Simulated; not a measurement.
Computed with DFT PBE, scalar-relativistic, plane waves, PAW. All cells share a 420 eV cutoff and Γ-centred k meshes spaced at most about 0.3 Å⁻¹ (about 0.25 or finer for metals, 2π included). No spin polarisation.

Temperature and zero-point effects are left out.

Problem. Which of these relaxed structures of ZrGe2Pd3 is the lowest in energy?
A.

```
Zr Ge Pd
1.0
     4.35240    0.00000    0.00000
    -2.17620    3.76929    0.00000
     0.00000    0.00000    6.02976
Zr Ge Pd
1 2 3
Direct
  0.00000 0.00000 0.00000
  0.33333 0.66667 0.74753
  0.66667 0.33333 0.25247
  0.33333 0.66667 0.29530
  0.66667 0.33333 0.70470
  0.00000 0.00000 0.50000
```

B.

```
Zr Ge Pd
1.0
     3.12719    0.00000    0.00000
     0.00000    3.12719    0.00000
     0.00000    0.00000   10.08292
Zr Ge Pd
1 2 3
Direct
  0.50000 0.50000 0.16042
  0.00000 0.00000 0.97284
  0.50000 0.50000 0.51372
  0.00000 0.00000 0.65073
  0.00000 0.00000 0.35833
  0.50000 0.50000 0.84395
```

C.

```
Zr Ge Pd
1.0
     3.17151    0.00000    0.00000
     0.00000    3.17151    0.00000
     0.00000    0.00000    9.97709
Zr Ge Pd
1 2 3
Cartesian
  0.0000 0.0000 0.0000
  0.0000 0.0000 3.3735
  0.0000 0.0000 6.6036
  1.5858 1.5858 4.9885
  1.5858 1.5858 8.0521
  1.5858 1.5858 1.9250
```

Solution. A. The next of these, B, lies 131 meV/atom higher. Forms: A P-3m1; B P4mm; C P4/mmm. Counting Ge atoms around Pd and Zr (those within 1.25 times the shortest such distance or 1.15 times the sum of covalent radii; a plus sign parts nearer from farther groups; a slash parts the counts of unlike sites): A has Zr 6, Pd 4/6; B has Zr 4+1, Pd 4/4+1; C has Zr 2, Pd 4/8. All come from invented guesses.

Cells relaxed within their symmetry can be saddle points. Some structure types and database cells were kept out of the candidates from the start, so a known form may be missing.
